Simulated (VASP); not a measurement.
Set up this calculation in VASP 6.6.1, as the native input.

* Task: single point
* Functional: HSE(alpha, omega)
* Potentials or basis: VASP PAW PBE potentials, release 64 (Cu, O)
* Cutoff: 520 eV
* k mesh: 5 × 5 × 3
* Occupations: fermi-dirac, width 0.05 eV
* Spin: no spin polarisation
* Screening parameter: 0.15
* Grid for exact exchange (PRECFOCK): Fast
* Further INCAR settings: ALGO = Normal; EDIFF = 1e-06; NBANDS = 25

CuO:

```
Cu O
1.0
     3.28802    0.00000    0.00000
    -1.64401    2.84751    0.00000
     0.00000    0.00000    5.38502
Cu O
2 2
Direct
  0.66667 0.33333 0.00000
  0.33333 0.66667 0.50000
  0.66667 0.33333 0.62520
  0.33333 0.66667 0.12520
```

Measurements of this composition are mostly on another form, of space group No. 15.

One way to write it, as run:

POSCAR

```
CuO
1.0
    3.2880244300      0.0000000000      0.0000000000
   -1.6440122100      2.8475126800      0.0000000000
    0.0000000000      0.0000000000      5.3850248600
Cu O
2 2
Direct
    0.6666666667      0.3333333333      0.0000000000
    0.3333333333      0.6666666667      0.5000000000
    0.6666666667      0.3333333333      0.6252000000
    0.3333333333      0.6666666667      0.1252000000
```

INCAR.step1

```
SYSTEM = CuO
PREC     = Accurate       ! precision mode
ENCUT    = 520            ! plane-wave cutoff, eV
EDIFF    = 1E-5           ! SCF threshold, eV
ISMEAR   = -1             ! smearing method
SIGMA    = 0.05           ! smearing width, eV
LREAL    = .FALSE.        ! projectors in reciprocal space
LASPH    = .TRUE.         ! aspherical terms in the spheres
NELM     = 60             ! most SCF steps
ALGO     = Normal         ! electronic algorithm
ISIF     = 2              ! what is computed and relaxed
LWAVE    = .TRUE.         ! write WAVECAR
LCHARG   = .FALSE.        ! write CHGCAR
NBANDS   = 25             ! bands
GGA      = PE             ! functional
```

INCAR.step2

```
SYSTEM = CuO
PREC     = Accurate       ! precision mode
ENCUT    = 520            ! plane-wave cutoff, eV
EDIFF    = 1E-6           ! SCF threshold, eV
ISMEAR   = -1             ! smearing method
SIGMA    = 0.05           ! smearing width, eV
LREAL    = .FALSE.        ! projectors in reciprocal space
LASPH    = .TRUE.         ! aspherical terms in the spheres
NELM     = 60             ! most SCF steps
ALGO     = Normal         ! electronic algorithm
ISIF     = 2              ! what is computed and relaxed
LWAVE    = .FALSE.        ! write WAVECAR
LCHARG   = .FALSE.        ! write CHGCAR
GGA      = PE             ! functional
LHFCALC  = .TRUE.         ! exact exchange
HFSCREEN = 0.15           ! screening, 1/A
AEXX     = 0.25           ! exact-exchange fraction
PRECFOCK = Fast         
NBANDS   = 25             ! bands
ISTART   = 1
```

KPOINTS

```
Automatic mesh
0
G
  5 5 3
  0 0 0
```

Potentials or basis: VASP PAW PBE potentials, release 64 (Cu, O).

Command:

```bash
$ cat potpaw_PBE.64/Cu/POTCAR potpaw_PBE.64/O/POTCAR > POTCAR
$ cp INCAR.step1 INCAR
$ mpirun -np 1 vasp_std > vasp.out
$ cp INCAR.step2 INCAR
$ mpirun -np 1 vasp_std > vasp.out
```

Results of the run:

```yaml
Pressure: -12.2 GPa
Largest_force: 0.103 eV/Å
Band_gap_on_the_k_mesh: none (metal or under the smearing width)
```

Caveat: the k mesh is coarse (spacing up to 0.44 Å⁻¹), so the values aren't converged, least of all with exact exchange; the PAW data sets were made with another functional, which shifts forces and pressure a little; the run has no spin polarisation.

It took 12 min on 1 thread of Intel(R) Xeon(R) Platinum 8488C (Sapphire Rapids) (shared host), peak memory 0.26 GiB.
